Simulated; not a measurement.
## Al started on a N site next to N started in the widest void in β-Si3N4, 43 atoms, charge +2 (first site at 0.700, 0.670, 0.417 in fractions of the cell)

All numbers come from an electronic-structure code (PAW, plane waves, no spin–orbit coupling) at the single k point (¼, ¼, ¼) without its symmetry partners. The atoms were relaxed with PBEsol in a fixed cell; other functionals are single points on those atoms unless said otherwise. The valence top and gap of the host come from its small cell on a dense mesh, with the band extrema sought between the mesh points, lined up by the mean potential, PBEsol gap 4.19 eV, r²SCAN gap 4.98 eV. The charge correction uses an assumed dielectric constant of 8.

Relaxed structure:

```xyz
43
Lattice="7.6247 0.0000 0.0000 -3.8124 6.6032 0.0000 0.0000 0.0000 8.7313" Properties=species:S:1:pos:R:3 pbc="T T T"
Si   -1.6264    4.9820    0.7039
Si   -1.7003    4.8837    3.6502
Si   -1.5988    4.9852    6.5641
Si    0.1799    2.6514    0.6570
Si    0.2306    2.6665    3.6767
Si    0.2488    2.6284    6.5509
Si    1.3836    5.3857    0.7470
Si    0.5965    5.8647    3.7027
Si    1.3832    5.4180    6.5658
Si    5.3531    1.5684    2.1388
Si    5.3647    1.6348    5.1559
Si    5.3972    1.4873    7.9992
Si    3.5120    3.7803    2.2248
Si    3.5254    3.9754    4.9699
Si    3.5647    3.8606    7.9718
Si    2.3584    0.9143    2.1549
Si    2.4752    1.0996    5.1285
Si    2.4618    1.0732    7.9950
N    -0.0075    4.3511    0.7690
N    -0.0554    4.3234    3.6475
N     0.0162    4.3494    6.5285
N     3.7192    2.0582    2.1805
N     3.7675    2.2210    5.0493
N     3.8063    2.1501    7.9587
N     2.5683    0.0793    0.6663
N     2.7720    0.0046    3.7005
N     2.4266    0.1216    6.5329
N     6.2117    1.9827    0.7200
N     6.2710    1.8733    3.6488
N     6.2680    1.9647    6.5663
N     2.7403    4.3148    0.7416
N     2.7637    4.3962    6.4955
N     1.5219    6.3549    2.2986
N     1.4363    6.4389    5.0948
N     1.4396    6.3534    8.0304
N    -2.5046    4.5122    2.1834
N    -2.4266    4.4614    5.1171
N    -2.4698    4.5570    7.9956
N     0.9184    2.1056    2.1769
N     1.0426    2.0800    5.0648
N     1.0352    2.0911    7.9980
N     0.6491    0.5920    2.3676
Al    3.2284    6.5011    3.5416
```

Chemical potentials μ are those of reference phases of the elements at zero temperature by the same functional (the usual solids, diamond for C, grey Sn, and the molecules H2, N2, O2, F2, Cl2, Br2 and S8).

| functional | E(defect) − E(host) − Σ nμ + q·E_VBM (eV) | monopole (eV) | alignment (eV) | formation energy at E_F = VBM (eV) | moment (μB) | wall time, shared host |
| --- | --- | --- | --- | --- | --- | --- |
| PBEsol | 5.55 | 1.33 | 0.82 | 7.70 | 1.0 | 66 s on NVIDIA H100 (relaxation) |
| r²SCAN | 6.08 | 1.33 | 0.86 | 8.27 | 1.0 | 17 s on NVIDIA H100 |

r²SCAN one-electron levels near the gap (the ten most localised at most), from the host's valence top, not corrected for the charge's images:

```csv
level (eV),spin,filling,atoms sharing it,element of the atom with most weight
0.06,up,1.00,4.1,N
0.14,down,1.00,3.8,N
1.68,up,1.00,7.2,Al
3.11,down,0.00,8.3,Al
3.18,up,0.00,7.7,Si
3.42,down,0.00,9.0,Si
4.36,up,0.00,15.8,spread
4.50,down,0.00,16.1,spread
4.90,down,0.00,27.1,spread
5.15,up,0.00,20.4,spread
```

All elements are taken at their own reference at once; growth conditions shift these energies, within the limits that competing phases set.

One k point and a cell of this size can leave errors of several tenths of an eV in such numbers.
